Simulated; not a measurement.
# IrO2: reading a single point

```
Ir O
1.0
     4.57647    0.00000    0.00000
     0.00000    4.57647    0.00000
     0.00000    0.00000    3.00835
Ir O
2 4
Cartesian
  0.0000 0.0000 0.0000
  2.2882 2.2882 1.5042
  1.3912 1.3912 0.0000
  3.1852 3.1852 0.0000
  3.6795 0.8970 1.5042
  0.8970 3.6795 1.5042
```

Single point with PBE, with U_eff = 3.11 eV on Ir d (all-electron-ortho-atomic projectors), collinear spin. Cutoff 420 eV, PAW datasets, 5×5×8 Γ-centred k mesh, fermi-dirac filling (width 0.1 eV).

The state carries no moments; the state need not be the lowest.

- Charges: Bader charges in e: Ir +1.77, O -0.88. In the mean Ir gives up most and O takes most.
- At the Fermi level: It is a metal, with about 2.9 states/eV a cell as the mean within 0.25 eV of the Fermi level, mostly O p (51 %) and Ir d (47 %).
- Contacts: Ir–O at 1.97 Å: least valence density 0.91 e/Å³ and ELF 0.23 there. Both are smooth PAW fields, read partly inside the augmentation spheres.
- Stress: The pressure is 15.7 GPa (compression positive), so with the atoms held at these fractions the cell would first expand. The principal stresses 7.6, 7.6, 31.9 GPa differ, so its shape would change too.
- Forces: The largest is on O4 (and as large on other atoms): 0.38 eV/Å, components (0.27, 0.27, 0.00). It makes 0° with the line to a nearest neighbour, Ir1 at 1.97 Å, pointing towards it.

Origin: a known structure type with other elements, at an estimated volume, so it need not be a known compound. Caveats: atoms or cell far from equilibrium.

Timing: the run behind this (6 atoms in its input) took 82 s (wall time) on one thread (processor not recorded). The program was a development build.
